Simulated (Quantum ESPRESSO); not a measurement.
Runs of Quantum ESPRESSO 7.5 on Si2HC2. The cell holds a slab with vacuum, 10 atoms: a = 3.080 Å, b = 3.080 Å, c = 23.790 Å, α = 90.00°, β = 90.00°, γ = 120.00°. 

```csv
level,potentials or basis,cutoff (eV),SCF threshold,form of the LDA correlation,symmetry,gap on the mesh (eV),largest force (eV/Å)
PBE,SSSP 1.3 efficiency PBE,816,2e-09 Ry,-,-,2.51,0.01
LDA,PseudoDojo 0.4.1 SR LDA standard,1116,2e-09 Ry,PW92,-,2.51,-
r2SCAN,SG15 PBE 1.2,1197,1e-08 Ry,-,off,(a),0.01
PBEsol,PseudoDojo 0.4.1 SR PBEsol standard,1116,2e-09 Ry,-,-,2.42,0.01
```

Alike in all rows: task relaxation of the atoms; no spin polarisation; cell atoms relaxed; k mesh 8 × 8 × 1; smearing fixed.

Problem. Estimate the missing entries.

Solution. (a) 2.93.

Caveats: the potentials were made for another functional, which shifts forces and pressure (some runs).

A k mesh can miss the band edges.

Not every run made on this cell is shown here.

Run times: 4 timed runs behind this (inputs of 10 atoms) took 4.1 to 62 min of wall time each, on 4 MPI ranks of various AMD EPYC, Arm Neoverse and Intel Xeon processors. The hosts were shared with other jobs.
